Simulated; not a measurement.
## C(111) with OH: bands and core levels

What would XPS and angle-resolved spectra of C(111) with OH look like?

Program: an electronic-structure code. Level of theory: DFT, PBE, plane-wave PAW, default files, scalar-relativistic. Results are calculated unless marked as measured.

### 1. The structure

The cell holds 36 atoms: 8 H, 4 O and 24 C. Cell: a = 5.044 Å, b = 5.044 Å, c = 21.514 Å, α = 90.0°, β = 90.0°, γ = 60.0°. It derives from C. How the cell was made: terminated face; group: OH; share of top atoms: 1; rest: H; oxygen in back bonds: 0; lower face: H. Regions: ad, 8 atoms (4 O and 4 H); L1, 4 atoms (4 C); L2, 4 atoms (4 C); L3, 4 atoms (4 C); mid, 4 atoms (4 C); rest, 12 atoms (8 C and 4 H). Vacuum lies along c.

### 2. Relaxation

The cut or typed positions aren't at rest, and spectra shift with geometry, so the relaxation comes first. 12 atoms are held to stand for the bulk. A dipole correction cancels the field between unlike faces.

The input, input.yaml:

```yaml
crystal:
  lattice:
    - [5.044499777, 0.0, 0.0]
    - [2.5222498885, 4.3686649563, 0.0]
    - [0.0, 0.0, 21.5136689229]
  atoms:
    - { symbol: H, position: [0.174447426, 0.0, 0.674625466] }
    - { symbol: H, position: [0.674447426, 0.0, 0.674625466] }
    - { symbol: H, position: [0.174447426, 0.5, 0.674625466] }
    - { symbol: H, position: [0.674447426, 0.5, 0.674625466] }
    - { symbol: O, position: [0.0, 0.0, 0.656032636] }
    - { symbol: O, position: [0.5, 0.0, 0.656032636] }
    - { symbol: O, position: [0.0, 0.5, 0.656032636] }
    - { symbol: O, position: [0.5, 0.5, 0.656032636] }
    - { symbol: C, position: [0.0, 0.0, 0.592352191] }
    - { symbol: C, position: [0.5, 0.0, 0.592352191] }
    - { symbol: C, position: [0.0, 0.5, 0.592352191] }
    - { symbol: C, position: [0.5, 0.5, 0.592352191] }
    - { symbol: C, position: [0.833333333, 0.333333333, 0.568420796] }
    - { symbol: C, position: [0.333333333, 0.333333333, 0.568420796] }
    - { symbol: C, position: [0.833333333, 0.833333333, 0.568420796] }
    - { symbol: C, position: [0.333333333, 0.833333333, 0.568420796] }
    - { symbol: C, position: [0.833333333, 0.333333333, 0.496626612] }
    - { symbol: C, position: [0.333333333, 0.333333333, 0.496626612] }
    - { symbol: C, position: [0.833333333, 0.833333333, 0.496626612] }
    - { symbol: C, position: [0.333333333, 0.833333333, 0.496626612] }
    - { symbol: C, position: [0.166666667, 0.166666667, 0.472695217] }
    - { symbol: C, position: [0.666666667, 0.166666667, 0.472695217] }
    - { symbol: C, position: [0.166666667, 0.666666667, 0.472695217] }
    - { symbol: C, position: [0.666666667, 0.666666667, 0.472695217] }
    - { symbol: C, position: [0.166666667, 0.166666667, 0.400901033] }
    - { symbol: C, position: [0.666666667, 0.166666667, 0.400901033] }
    - { symbol: C, position: [0.166666667, 0.666666667, 0.400901033] }
    - { symbol: C, position: [0.666666667, 0.666666667, 0.400901033] }
    - { symbol: C, position: [0.0, 0.0, 0.376969639] }
    - { symbol: C, position: [0.5, 0.0, 0.376969639] }
    - { symbol: C, position: [0.0, 0.5, 0.376969639] }
    - { symbol: C, position: [0.5, 0.5, 0.376969639] }
    - { symbol: H, position: [0.0, 0.0, 0.325374534] }
    - { symbol: H, position: [0.5, 0.0, 0.325374534] }
    - { symbol: H, position: [0.0, 0.5, 0.325374534] }
    - { symbol: H, position: [0.5, 0.5, 0.325374534] }
kpoints:
  mp_grid: { grid: [6, 6, 1] }
scf:
  occupations: { method: fermi_dirac, width: 0.02 }
  n_extra_bands: 25
hamiltonian:
  xc: pbe
  pseudopotentials: { kind: paw }
output:
  forces: true
  write_potential: true
  volumetric_format: []
efield:
  axis: 3
  dipole_correction: true
relax:
  f_tol: 0.03
  max_steps: 70
  constraints: [{ sites: [24, 25, 26, 27, 28, 29, 30, 31, 32, 33, 34, 35] }]
```

Run with:

```
dft run input.yaml --threads 4 --pin off --max-ram 11264MiB --backend cpu --events-out ev --progress --plain --runs-dir out
```

Numbers of over 12 decimals in the logs are rounded to 6 here.

Log:

```text
scf.n_extra_bands = 25 over 64 filled bands (N_el = 128.0): the run solves 89 bands
Engine: dft, aarch64-unknown-linux-gnu
Pseudopotentials: kind: paw
Pseudopotential: H, paw, valence charge 1, recommended cutoff 420 eV (normal), H.paw
Pseudopotential: O, paw, valence charge 6, recommended cutoff 420 eV (normal), O.paw
Pseudopotential: C, paw, valence charge 4, recommended cutoff 420 eV (normal), C.paw
Functional definition: PBE
  parameter kappa = 0.804
  parameter beta = 0.066725
  exchange = pbe_x(kappa = kappa, mu = beta*pi^2/3)
  correlation = pbe_c(beta = beta)
Crystal: 36 atoms, lattice volume = 474.112 Å³
Basis set: ecut = 420 eV, 9317 PW (Γ), exchange–correlation on 72×72×288 points (8 copies of the dense FFT grid, shifted against one another)
Bands: 89, of which v1, the nominal top of the filled ones, is band 64 counted from 1 (63 counted from 0)
Symmetry: 4 space group operations
Space group: P1 (ITA 1), of the structure as read, at distance tolerance 7.8e-5 Å
k-points: 20 of 36 (time reversal used)
Non-local potential: H, projectors of the file, l = 0: 2, l = 1: 1
Non-local potential: O, projectors of the file, l = 0: 2, l = 1: 2, l = 2: 1
Non-local potential: C, projectors of the file, l = 0: 2, l = 1: 2, l = 2: 1
PAW form: soft (Blöchl's): semilocal exchange-correlation on the pseudo side does not see the compensation charge
PAW one-centre angular grid: H, 110 points (default); XC on 64 Gauss nodes
PAW one-centre angular grid: O, 110 points (default); XC on 64 Gauss nodes
PAW one-centre angular grid: C, 110 points (default); XC on 64 Gauss nodes
Initial density: superposition of atomic densities (neutral atoms: chi_scale 0, normalization atom), corrected by the library's trained network
Initial wavefunctions: pseudopotential atomic-orbital guess
Functional: x = pbe(κ = 0.804, μ = 0.219515), c = pbe(β = 0.066725)
SCF iter   1: F=—  HF=-8413.479681 eV  |F-HF|=—  |Δ(HF+E_count)|=         —  Δρ=6.08e-3  dr2=6.33e-1  ethr=1.77e-3  p=0.078 e·Å  D=2.99e-2 V/Å  ΔV_dip=-0.64 eV  dr2_dipole=2.47e-1  V_vac-E_F(+/−)=2.52/3.17 eV  ⟨swp⟩=15.8  Hψ=14788  notcnv=0  defer=129
efield: sawtooth ramp at fractional position 0.9500 (placed from the atoms, in the widest stretch of the axis that holds none; the zero of the levels goes with the place), width 0.1000; the density the first Hamiltonian is built on has a dipole p = 0.078 e·Å; the dipole correction subtracts the counter field D = 2.99e-2 V/Å, which shifts the + side's vacuum level by -0.64 eV against the − side's; the planar-averaged density in the ramp window peaks in size at 1.2e-4 e/Å³
preconditioner: auto → Resta (q_TF=auto, 2.193 Å⁻¹)  ε∞=2.5  [insulator: Δε(μ)=2.695 eV  Ē_g=15.923 eV  σ=0.020 eV  W_gap=1.00  n_scr=80 (ndim 8)  ℏωp=19.3 eV  f_vac=0.557  D(μ)=0.00/eV (n_scr^D=0)  ε∞_Penn≈2.5  vacuum switching on, ρ_ref=1.8e-2 e/Å³]
SCF iter   2: F=—  HF=-8413.327817 eV  |F-HF|=—  |Δ(HF+E_count)|=   1.52e-1  Δρ=3.90e-3  dr2=5.27e-2  ethr=4.95e-4  p=-0.152 e·Å  D=-5.79e-2 V/Å  ΔV_dip=1.24 eV  dr2_dipole=7.53e-3  V_vac-E_F(+/−)=3.18/1.94 eV  ⟨swp⟩=3.2  Hψ=3003  notcnv=0  defer=401
SCF iter   3: F=—  HF=-8413.318773 eV  |F-HF|=—  |Δ(HF+E_count)|=   9.04e-3  Δρ=1.76e-3  dr2=1.12e-2  ethr=4.12e-5  p=-0.113 e·Å  D=-4.33e-2 V/Å  ΔV_dip=0.93 eV  dr2_dipole=3.89e-5  V_vac-E_F(+/−)=2.90/1.98 eV  ⟨swp⟩=3.5  Hψ=2916  notcnv=0  defer=398
SCF iter   4: F=—  HF=-8413.317476 eV  |F-HF|=—  |Δ(HF+E_count)|=   1.30e-3  Δρ=3.14e-4  dr2=6.38e-4  ethr=8.72e-6  p=-0.110 e·Å  D=-4.18e-2 V/Å  ΔV_dip=0.90 eV  dr2_dipole=3.84e-5  V_vac-E_F(+/−)=2.69/1.79 eV  ⟨swp⟩=4.3  Hψ=3062  notcnv=0  defer=398
SCF iter   5: F=—  HF=-8413.317350 eV  |F-HF|=—  |Δ(HF+E_count)|=   1.25e-4  Δρ=1.25e-4  dr2=4.38e-5  ethr=4.99e-7  p=-0.112 e·Å  D=-4.28e-2 V/Å  ΔV_dip=0.92 eV  dr2_dipole=3.67e-7  V_vac-E_F(+/−)=2.67/1.75 eV  ⟨swp⟩=3.8  Hψ=3129  notcnv=0  defer=398
SCF iter   6: F=-8413.317370 eV  HF=-8413.317370 eV  |F-HF|=5.27e-7  |Δ(HF+E_count)|=   2.00e-5  Δρ=2.83e-5  dr2=3.67e-6  ethr=1.76e-8  p=-0.112 e·Å  D=-4.26e-2 V/Å  ΔV_dip=0.92 eV  dr2_dipole=1.30e-7  V_vac-E_F(+/−)=2.68/1.76 eV  ⟨swp⟩=12.1  Hψ=17363  notcnv=0
SCF 1 converged in 6 iterations: F = -8413.317370 eV  dr2 = 3.67e-6
  greatest PAW one-centre occupation: 0.864 electrons in one spin orbital (limit 2), on the O atom at site 7 (counted from 0), in its partial waves of l = 0
relax step   1: F+E_penalty+E_count = -8413.31736970 eV  Δ(F+E_penalty+E_count) = +0.000e0 eV  max|allowed force component| = 1.837e0 eV/Å  Δτ_max = 0.0000 Å  (6 SCF iters, dr2 threshold 2.25e-5 eV, accepted)
Initial density: handed on by an earlier stage of this run
Initial wavefunctions: those handed on with the density
iter 1 solved again at ethr=1.09e-4 eV; its pass at ethr=3.10e-3 eV (dr2=1.40e-1 eV) is discarded
SCF iter   1: F=—  HF=-8413.596831 eV  |F-HF|=—  |Δ(HF+E_count)|=         —  Δρ=8.84e-3  dr2=1.38e-1  ethr=1.09e-4  p=-0.112 e·Å  D=-4.26e-2 V/Å  ΔV_dip=0.92 eV  dr2_dipole=2.63e-3  V_vac-E_F(+/−)=2.65/1.73 eV  ⟨swp⟩=2.0  Hψ=6454  notcnv=0  defer=400
efield: sawtooth ramp at fractional position 0.9500 (handed on by an earlier solve), width 0.1000; the density the first Hamiltonian is built on has a dipole p = -0.112 e·Å; the dipole correction subtracts the counter field D = -4.26e-2 V/Å, which shifts the + side's vacuum level by +0.92 eV against the − side's; the planar-averaged density in the ramp window peaks in size at 7.3e-6 e/Å³
preconditioner: auto → Resta (q_TF=auto, 2.193 Å⁻¹)  ε∞=2.5  [insulator: Δε(μ)=1.842 eV  Ē_g=15.634 eV  σ=0.020 eV  W_gap=1.00  n_scr=80 (ndim 8)  ℏωp=19.3 eV  f_vac=0.557  D(μ)=0.00/eV (n_scr^D=0)  ε∞_Penn≈2.5  vacuum switching on, ρ_ref=1.8e-2 e/Å³]
SCF iter   2: F=—  HF=-8413.563395 eV  |F-HF|=—  |Δ(HF+E_count)|=   3.34e-2  Δρ=4.08e-3  dr2=2.33e-2  ethr=1.08e-4  p=-0.135 e·Å  D=-5.16e-2 V/Å  ΔV_dip=1.11 eV  dr2_dipole=1.42e-4  V_vac-E_F(+/−)=2.83/1.72 eV  ⟨swp⟩=3.4  Hψ=2821  notcnv=0  defer=400
SCF iter   3: F=—  HF=-8413.561137 eV  |F-HF|=—  |Δ(HF+E_count)|=   2.26e-3  Δρ=1.03e-3  dr2=2.14e-3  ethr=1.82e-5  p=-0.141 e·Å  D=-5.40e-2 V/Å  ΔV_dip=1.16 eV  dr2_dipole=6.74e-5  V_vac-E_F(+/−)=2.87/1.71 eV  ⟨swp⟩=2.5  Hψ=3126  notcnv=0  defer=400
SCF iter   4: F=—  HF=-8413.560886 eV  |F-HF|=—  |Δ(HF+E_count)|=   2.50e-4  Δρ=3.23e-4  dr2=2.34e-4  ethr=1.67e-6  p=-0.137 e·Å  D=-5.22e-2 V/Å  ΔV_dip=1.12 eV  dr2_dipole=1.36e-5  V_vac-E_F(+/−)=2.85/1.73 eV  ⟨swp⟩=2.3  Hψ=2681  notcnv=0  defer=400
[...]
SCF iter   3: F=—  HF=-8413.808552 eV  |F-HF|=—  |Δ(HF+E_count)|=   1.04e-6  Δρ=1.77e-5  dr2=6.27e-7  ethr=2.02e-9  p=-0.209 e·Å  D=-7.99e-2 V/Å  ΔV_dip=1.72 eV  dr2_dipole=1.46e-8  V_vac-E_F(+/−)=3.44/1.72 eV  ⟨swp⟩=2.0  Hψ=2559  notcnv=0  defer=392
SCF iter   4: F=-8413.808552 eV  HF=-8413.808552 eV  |F-HF|=1.20e-8  |Δ(HF+E_count)|=   6.72e-7  Δρ=2.28e-6  dr2=1.46e-8  ethr=7.81e-11  p=-0.209 e·Å  D=-7.99e-2 V/Å  ΔV_dip=1.72 eV  dr2_dipole=1.49e-10  V_vac-E_F(+/−)=3.44/1.72 eV  ⟨swp⟩=8.4  Hψ=13418  notcnv=0
SCF 8 converged in 4 iterations: F = -8413.808552 eV  dr2 = 1.46e-8
relax step   8: F+E_penalty+E_count = -8413.80855228 eV  Δ(F+E_penalty+E_count) = -9.347e-6 eV  max|allowed force component| = 7.308e-3 eV/Å  Δτ_max = 0.0000 Å  (4 SCF iters, accepted)
NSCF: frozen V_eff on 20 k-points
the band table was solved once a step of the walk had ended and its energy, with any forces and stress, was formed, with the checks that follow a solve (12769 applications of the Hamiltonian). They found nothing against the state; the energy, forces and stress were not computed again (output.eigenvalues in the input reference)
WARN: The output density's exchange-correlation potential varies sharply where the density is thin. Do not read a vacuum level from v_tot or v_xc, or from such a field of the output density. On a cell that repeats whose density bears no net charge and no dipole along the vacuum's axis use v_es (v_loc + v_h of the components); under efield.dipole_correction with no amplitude use v_es + v_field, which holds any externa [...]
SCF converged after 4 iterations
Free energy (F): -8413.808552 eV
Harris-Foulkes:  -8413.808552 eV  (|F-HF|=1.20e-8)
Internal energy: -8413.808552 eV  (E = F + TS)
E sigma→0 (E₀):  -8413.808552 eV
Fermi energy:    3.393561 eV
Dipole field:    D = -0.079866 V/Å  (p = -0.209257 e·Å, saw-weighted, corrected)
Work function:   Φ+ = 3.4364 eV   Φ− = 1.7183 eV
Levels:          The Fermi level and band energies are counted from a zero that moves with the ramp; work functions are not
--- Per-component energies (eV) ---
  E_band       = -900.359855
  E_kinetic    = 3031.176947
  E_local      = -98637.062861  (includes V_loc(G=0)·N_el)
  E_nonlocal   = 847.405010
  E_hartree    = 48041.864123
  E_xc         = -1534.415191
  E_vxc        = -1918.558614  (∫ρ·V_xc dr)
  E_paw        = -3020.508607  (= ΣΔE_a)
  E_vpaw       = -311.074852  (= ΣTr[D̂ρ^β])
  E_aug_tail   = 0.000297  (compensation charges beyond the density's cutoff)
  E_efield     = 0.008356  (sawtooth field / dipole correction)
  E_vefield    = 4.031583  (∫n·V_field dr)
  E_ewald      = 42857.723373
  E_smearing   = -0.000000  (= −TS)
  E_closure    = -0.000000  (closes the sum)
  Σ components = -8413.808552   (vs F -8413.808552, Δ=0.00e0)
--- Forces (eV/Å), atoms counted from 1 ---
  atom   1  H      0.00392141     0.00730778     0.00193432
  atom   2  H      0.00392141     0.00730778     0.00193432
  atom   3  H      0.00392141     0.00730778     0.00193432
  atom   4  H      0.00392141     0.00730778     0.00193432
  atom   5  O     -0.00541888    -0.00168927    -0.00363955
  atom   6  O     -0.00541888    -0.00168927    -0.00363955
  atom   7  O     -0.00541888    -0.00168927    -0.00363955
  atom   8  O     -0.00541888    -0.00168927    -0.00363955
  atom   9  C      0.00236582     0.00162231     0.00394620
  atom  10  C      0.00236582     0.00162231     0.00394620
  atom  11  C      0.00236582     0.00162231     0.00394620
  atom  12  C      0.00236582     0.00162231     0.00394620
  atom  13  C     -0.00091489    -0.00600412    -0.00190854
  atom  14  C     -0.00091489    -0.00600412    -0.00190854
  atom  15  C     -0.00091489    -0.00600412    -0.00190854
  atom  16  C     -0.00091489    -0.00600412    -0.00190854
  atom  17  C     -0.00005908     0.00057275     0.00508107
  atom  18  C     -0.00005908     0.00057275     0.00508107
  atom  19  C     -0.00005908     0.00057275     0.00508107
  atom  20  C     -0.00005908     0.00057275     0.00508107
  atom  21  C      0.00007740    -0.00171317    -0.00133871
  atom  22  C      0.00007740    -0.00171317    -0.00133871
  atom  23  C      0.00007740    -0.00171317    -0.00133871
  atom  24  C      0.00007740    -0.00171317    -0.00133871
  atom  25  C     -0.00055638    -0.00052197    -0.88850603
  atom  26  C     -0.00055638    -0.00052197    -0.88850603
  atom  27  C     -0.00055638    -0.00052197    -0.88850603
  atom  28  C     -0.00055638    -0.00052197    -0.88850603
  atom  29  C      0.00046694     0.00030285     0.76814316
  atom  30  C      0.00046694     0.00030285     0.76814316
  atom  31  C      0.00046694     0.00030285     0.76814316
  atom  32  C      0.00046694     0.00030285     0.76814316
  atom  33  H      0.00014973     0.00007550     0.11629722
  atom  34  H      0.00014973     0.00007550     0.11629722
  atom  35  H      0.00014973     0.00007550     0.11629722
  atom  36  H      0.00014973     0.00007550     0.11629722
  max |Σ_I F_I| component: 1.89e-4 eV/Å
--- Band table (eV; the first three rows and the last of 20) ---
  k-point 0: bands = [... 60 lower, 1.0143, 1.0919, 1.6802, 2.4834, 4.3037, 5.9097, 6.1294, 6.9550, ... 21 higher]
  k-point 1: bands = [... 60 lower, 0.6086, 0.7658, 1.3339, 2.1228, 4.4778, 6.1181, 6.3200, 6.7420, ... 21 higher]
  k-point 2: bands = [... 60 lower, 0.2381, 0.4851, 0.4910, 1.4868, 4.9709, 6.4654, 6.6684, 6.8415, ... 21 higher]
  k-point 19: bands = [... 60 lower, -0.4992, -0.4992, 1.6372, 1.6372, 5.7232, 5.7232, 7.0385, 7.0385, ... 21 higher]
--- Relaxed structure (8 steps of the walk, 8 accepted, 0 SCFs on fresh bases) ---
  F+E_penalty+E_count = -8413.80855228 eV   max|allowed force component| = 7.308e-3 eV/Å
  atoms:
    - { symbol: H, position: [0.100773, 0.095699, 0.673157] }
    - { symbol: H, position: [0.600773, 0.095699, 0.673157] }
    - { symbol: H, position: [0.100773, 0.595699, 0.673157] }
    - { symbol: H, position: [0.600773, 0.595699, 0.673157] }
    - { symbol: O, position: [-0.00854584, -0.00938391, 0.658538] }
    - { symbol: O, position: [0.491454, -0.00938391, 0.658538] }
    - { symbol: O, position: [-0.00854584, 0.490616, 0.658538] }
    - { symbol: O, position: [0.491454, 0.490616, 0.658538] }
    - { symbol: C, position: [-0.00109157, -0.00130188, 0.592628] }
    - { symbol: C, position: [0.498908, -0.00130188, 0.592628] }
    - { symbol: C, position: [-0.00109157, 0.498698, 0.592628] }
    - { symbol: C, position: [0.498908, 0.498698, 0.592628] }
    - { symbol: C, position: [0.832722, 0.332644, 0.568652] }
    - { symbol: C, position: [0.332722, 0.332644, 0.568652] }
    - { symbol: C, position: [0.832722, 0.832644, 0.568652] }
    - { symbol: C, position: [0.332722, 0.832644, 0.568652] }
    - { symbol: C, position: [0.833292, 0.333267, 0.496711] }
    - { symbol: C, position: [0.333292, 0.333267, 0.496711] }
    - { symbol: C, position: [0.833292, 0.833267, 0.496711] }
    - { symbol: C, position: [0.333292, 0.833267, 0.496711] }
    - { symbol: C, position: [0.166645, 0.166643, 0.472740] }
    - { symbol: C, position: [0.666645, 0.166643, 0.472740] }
    - { symbol: C, position: [0.166645, 0.666643, 0.472740] }
    - { symbol: C, position: [0.666645, 0.666643, 0.472740] }
    - { symbol: C, position: [0.166667, 0.166667, 0.400901033] }
    - { symbol: C, position: [0.666667, 0.166667, 0.400901033] }
    - { symbol: C, position: [0.166666667, 0.666667, 0.400901033] }
    - { symbol: C, position: [0.666667, 0.666667, 0.400901033] }
    - { symbol: C, position: [0.0, 0.0, 0.376969639] }
    - { symbol: C, position: [0.5, 0.0, 0.376969639] }
    - { symbol: C, position: [-5.551115123125783e-17, 0.500000, 0.376969639] }
    - { symbol: C, position: [0.500000, 0.500000, 0.376969639] }
    - { symbol: H, position: [0.0, 0.0, 0.325374534] }
    - { symbol: H, position: [0.5, 0.0, 0.325374534] }
    - { symbol: H, position: [-5.551115123125783e-17, 0.500000, 0.325374534] }
    - { symbol: H, position: [0.500000, 0.500000, 0.325374534] }
```

Elapsed: 2.6 min, on 4 threads of Arm Neoverse V1, shared host; peak memory 1.4 GiB; 10 min of CPU time.

Relaxation path:

```
step  energy less that of the first step (eV)  largest force component (eV/Å)
   1                                   0.0000                          1.8374
   2                                  -0.2435                          0.8917
   3                                  -0.3652                          0.1380
   4                                  -0.3855                          0.2100
   5                                  -0.4264                          0.4438
   6                                  -0.4847                          0.2836
   7                                  -0.4912                          0.0071
   8                                  -0.4912                          0.0073
```

The run keeps the 4 symmetry operations that it works with, so distortions that break them were not tested.

The atoms that moved most (Å):

```
atom      dx      dy      dz  length
  H3  -0.130   0.418  -0.032   0.439
  H4  -0.130   0.418  -0.032   0.439
  H2  -0.130   0.418  -0.032   0.439
  H1  -0.130   0.418  -0.032   0.439
  O8  -0.067  -0.041   0.054   0.095
  O6  -0.067  -0.041   0.054   0.095
  O5  -0.067  -0.041   0.054   0.095
  O7  -0.067  -0.041   0.054   0.095
```

This step gave:

```yaml
free_energy: -8413.8086 eV
fermi_energy: 3.394 eV
symmetry_operations: 4
gap_on_the_k_mesh: 1.820 eV
ionisation_potential_upper_face: 4.347 eV
upper_vacuum_level_less_the_lowest_empty_level_kohn_sham_affinity: 2.526 eV
ionisation_potential_lower_face: 2.628 eV
```

The relaxation ends 14 meV an atom lower, with a largest force component of 0.0073 eV/Å on the free atoms.

(Part 1 of 4 ends here.)

[Logs are printed without paths, hosts, clocks, repeated set-up lines and the standing remarks that a program may print on its own settings, such as how far it seeks lower states.]

[Hosts, paths, dates, database ids (printed as entryN), source tags and the programs' standing remarks are cut or masked in the printed files.]

[Maps of the electrostatic potential energy from the program leave out the sawtooth potential of an applied field or a dipole correction, so their vacuum need not be flat; work functions include it.]
